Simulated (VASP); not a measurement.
Crystal: CeO.

```
CELL_PARAMETERS angstrom
1.23186 0.71121 3.93039
-1.23186 0.71121 3.93039
0.00000 -1.42242 3.93039
ATOMIC_POSITIONS crystal
Ce 0.50000 0.50000 0.50000
O 0.00000 0.00000 0.00000
```

The cell comes from a database or a generator and needn't be the stable form of this composition.

Base run:

```yaml
Program: VASP 6.6.1
Functional: PBE
Potentials_or_basis: VASP PAW PBE potentials, release 64 (Ce, O)
Cutoff: 520 eV
k_mesh: 9 × 9 × 9
Occupations: gaussian, width 0.05 eV
Spin: collinear spin, ferromagnetic start
Starting_moments: "[1.0, 0.0] μB"
Hubbard_terms: Ce f U = 8 eV
```

Its results: band gap on the k mesh none (metal or under the smearing width); pressure 178.6 GPa; net moment 0.00 μB per cell.

Question: The run is repeated on the same cell with these changes: hubbard terms from Ce f U = 8 eV to none; further incar settings from ALGO = Fast; EDIFF = 1e-07; NBANDS = 20 to ALGO = Fast; EDIFF = 1e-06. What comes out?

Answer: Band gap on the k mesh none (metal or under the smearing width); pressure 128.4 GPa; net moment -0.05 μB per cell; site moments Ce -0.06; O +0.00 μB.

Caveats: the magnetic or orbital state may not be the lowest; the pressure on the cell as given is tens of GPa; spin-orbit coupling is left out, which moves the levels of the heavy elements; without U or exact exchange the f levels are misplaced, which can close gaps and shift moments and volumes (some runs).

Wall times with 2 atoms in the input: PBE single point, 3.3 min; PBE+U single point, 5 min. They ran on one MPI rank of Intel Xeon Platinum 8559C (Emerald Rapids). Launch command: `mpirun -np 1 vasp_std > vasp.out`. This isn't a like-for-like benchmark. The hosts were shared, so the times are rough.
